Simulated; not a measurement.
**Notes on SrCu3As2**

```
CELL_PARAMETERS angstrom
2.11535 3.66255 -0.00026
-2.11452 3.66208 0.00048
-0.00165 -2.44130 7.86546
ATOMIC_POSITIONS crystal
Sr 0.99546 0.00326 0.00982
As 0.18589 0.29730 0.73562
As 0.80082 0.66651 0.26378
Cu 0.16093 0.07584 0.40972
Cu 0.44900 0.44394 0.29020
Cu 0.57555 0.63143 0.71036
```

Single point with r2SCAN, with U_eff = 6.41 eV on Cu d (all-electron-ortho-atomic projectors), spin-orbit coupling. Cutoff 500 eV, PAW datasets, 5×5×3 (shifted by 0, 0, 0.5 steps) k mesh, gaussian filling (width 0.0605 eV).

The state carries no moments; the state need not be the lowest.

- Forces: The largest is on As3: 2.27 eV/Å, components (-1.11, 1.97, 0.24). It makes 142° with the line to a nearest neighbour, Cu5 at 2.20 Å, pointing away from it.
- Stress: The pressure is 0.5 GPa (compression positive), so with the atoms held at these fractions the cell would first expand; the forces are large, so a full relaxation may end otherwise. The principal stresses -2.0, 0.9, 2.7 GPa differ, so its shape would change too.
- Electronic structure: It is a metal, with about 3 states/eV a cell as the mean within 0.25 eV of the Fermi level, mostly As p (80 %).

Origin: a cell with a point defect, so it need not be a known compound. Caveats: the k mesh is coarse if the cell is a metal; atoms or cell far from equilibrium.

Time and hardware: the run behind this (6 atoms in its input) took 10 min of wall time on 2 threads (processor not recorded). The program was a development build.
